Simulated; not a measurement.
A single-point calculation of MgF2 in the fluorite structure with a plane-wave code, at the level HSE06. The cell was relaxed with r2SCAN and then strained (uniaxial +2.31 % along z, other directions held), with the atoms relaxed again with r2SCAN; k points keep the names of the unstrained zone.

input.yaml:
```yaml
crystal:
  lattice:
    - [0.0, 2.4613375095, 2.5181944059]
    - [2.4613375095, 0.0, 2.5181944059]
    - [2.4613375095, 2.4613375095, 0.0]
  atoms:
    - { symbol: Mg, position: [0.0, 0.0, 0.0] }
    - { symbol: F, position: [0.25, 0.25, 0.25] }
    - { symbol: F, position: [0.75, 0.75, 0.75] }
kpoints:
  mp_grid: { grid: [6, 6, 6] }
  band_path:
    path:
      - [0.0, 0.0, 0.0]
      - [0.5, 0.0, 0.5]
      - [0.625, 0.25, 0.625]
      - [0.375, 0.375, 0.75]
      - [0.5, 0.5, 0.5]
      - [0.5, 0.25, 0.75]
      - [0.0, 0.5, 0.5]
    npoints: 1
hamiltonian:
  xc: hse06
scf:
  occupations: { method: fixed }
  n_extra_bands: 4
output:
  forces: true
  stress: true
  eigenvalues: true
```

Command: `dft run input.yaml --threads 4 --pin off --max-ram 3686MiB --backend cpu --events-out ev --progress --plain --runs-dir out`.

Main lines of the log:
```
scf.n_extra_bands = 4 over 12 filled bands (N_el = 24.0): the run solves 16 bands
Pseudopotential: Mg, paw, valence charge 10, recommended cutoff 420 eV (normal)
Pseudopotential: F, paw, valence charge 7, recommended cutoff 420 eV (normal)
Functional definition: HSE06
  parameter a = 0.25
  parameter omega = 0.11/bohr
  exchange = pbe_x - a*pbe_x_sr(omega) + a*exact_x_sr(omega)
  correlation = pbe_c
Crystal: 3 atoms, lattice volume = 30.511 Å³
Basis set: ecut = 420 eV, 593 PW (Γ)
Symmetry: 16 space group operations
Space group: I4/mmm (ITA 139)
k-points: 30 of 216
[warm-up without exact exchange]
SCF iter   1: HF=-3545.062666 eV  Δρ=9.93e-4  dr2=1.09e-4
SCF iter   2: HF=-3545.063022 eV  Δρ=4.92e-4  dr2=2.52e-5
SCF 1 stopped early in 2 iterations: F = -3545.063142 eV  dr2 = 2.52e-5
[exact exchange on]
Exchange kernel: α = 0.2500, screened, ω = 0.2079 Å⁻¹, Wigner–Seitz truncation, v(0) = 1045.2801 eV·Å³, q-mesh 6×6×6
SCF iter   1: HF=-3545.131702 eV  Δρ=8.84e-3  dr2=2.09e-2
preconditioner: auto → none  [insulator: Δε(μ)=8.527 eV  ℏωp=26.9 eV]
SCF iter   2: HF=-3545.125306 eV  Δρ=5.10e-3  dr2=2.48e-3
SCF iter   3: HF=-3545.129743 eV  Δρ=2.11e-3  dr2=9.09e-4
SCF iter   4: HF=-3545.129454 eV  Δρ=5.22e-4  dr2=6.70e-5
SCF iter   5: HF=-3545.129503 eV  Δρ=2.76e-4  dr2=1.71e-5
SCF iter   6: HF=-3545.129498 eV  Δρ=2.67e-5  dr2=1.88e-6
SCF 2 stopped early in 6 iterations: F = -3545.129513 eV  dr2 = 1.88e-6
hybrid outer 1: dexx = +5.850e-3 eV, tail = 4.33e-5 eV
SCF iter   1: HF=-3545.129689 eV  Δρ=6.25e-5  dr2=9.87e-7
SCF iter   2: HF=-3545.129689 eV  Δρ=2.74e-5  dr2=9.93e-8
SCF iter   3: HF=-3545.129689 eV  Δρ=9.35e-6  dr2=8.83e-9
SCF 3 converged in 3 iterations: F = -3545.129689 eV  dr2 = 8.83e-9
hybrid outer 2: dexx = +2.285e-7 eV, tail = 3.78e-8 eV, Δε = 2.45e-3 eV
hybrid SCF converged: 2 outer / 9 inner (+2 warm-up)
Free energy (F): -3545.129689 eV
Fermi energy:    2.344222 eV
--- Per-component energies (eV) ---
  E_band       = -453.956465
  E_kinetic    = 497.766448
  E_local      = -2482.359514
  E_nonlocal   = 238.448794
  E_hartree    = 885.298337
  E_xc         = -152.905038
  E_vxc        = -194.545869
  E_exx        = -105.346741
  E_paw        = -627.298587
  E_vpaw       = -73.177209
  E_ewald      = -1798.642245
  E_core_change = -0.095277
--- Stress (GPa, compression-positive) ---
        0.274297       0.000000       0.000000
        0.000000       0.274297       0.000000
        0.000000       0.000000      -5.607520
  P = ⅓ Tr σ = -1.6863 GPa (-16.863 kbar)
--- Band table (eV; the first three rows and the last of 30) ---
  k-point 0: bands = […, -0.5614, -0.5614, -0.4409, 1.4314, 1.6861, 1.6861, 10.8125, 19.5576, 19.5576, 19.5852]
  k-point 1: bands = […, -0.5286, -0.4572, -0.3795, 1.0824, 1.3674, 1.4750, 11.7445, 18.7506, 20.0338, 20.0503]
  k-point 2: bands = […, -0.4760, -0.1454, -0.1332, 0.2847, 0.8515, 0.9553, 13.8287, 17.5286, 21.2546, 21.2813]
  k-point 29: bands = […, -2.4545, -1.2111, -1.2111, 1.9688, 1.9688, 2.1824, 16.0289, 17.1268, 17.6697, 22.6450]
```

The rows of the band table are 0: (0, 0, 0) = Γ, 1: (0, 0, 1/6), 2: (0, 0, 1/3), 29: (-1/2, -1/2, 0) = X.

Levels at the listed points, from bands.tsv (eV from the Fermi energy, bands near the gap, counted from 0):
```tsv
# k_distance	band_7	band_8	band_9	band_10	band_11	band_12	band_13	band_14	band_15
# fermi_ev = 2.344222
# [0, 0, 0] at k_distance = 0.000000
# [0.5, 0, 0.5] at k_distance = 1.276376
# [0.625, 0.25, 0.625] at k_distance = 1.722578
# [0.375, 0.375, 0.75] at k_distance = 2.501282
# [0.5, 0.5, 0.5] at k_distance = 3.271180
# [0.5, 0.25, 0.75] at k_distance = 4.163583
# [0, 0.5, 0.5] at k_distance = 5.590615
# levels_relative_to = fermi_ev
0.000	-2.906	-2.785	-0.913	-0.658	-0.658	8.468	17.213	17.213	17.241
1.276	-3.660	-3.531	-0.558	-0.324	0.000	13.452	14.682	15.596	20.037
1.723	-3.497	-3.238	-1.015	-0.790	-0.103	13.893	15.421	15.841	18.626
2.501	-3.448	-3.191	-0.940	-0.792	-0.279	14.071	15.208	15.975	18.519
3.271	-2.540	-2.062	-2.021	-2.014	-1.965	13.386	13.904	20.004	20.195
4.164	-4.150	-2.145	-2.062	-0.374	-0.181	14.363	15.233	16.769	16.938
5.591	-3.660	-3.531	-0.558	-0.324	0.000	13.452	14.682	15.596	20.037
```
In order the rows are Γ, X, U, K, L, W, X.

HSE06 gives an indirect gap of 8.47 eV, from X to Γ; the least direct gap is 9.13 eV at Γ. Edges are sought over the mesh and the listed points. The mean pressure at these positions is -1.7 GPa, compression counted positive. The stress of a hybrid is loosely converged here.

Spin-unpolarised throughout. Whether this structure exists isn't addressed.

The meshes of the hybrids are coarse, so their gaps aren't converged to the digits shown.

Timing: the HSE06 single point behind this (3 atoms in its input) took 48 s of wall time on 4 threads (processor not recorded). The program was a development build.
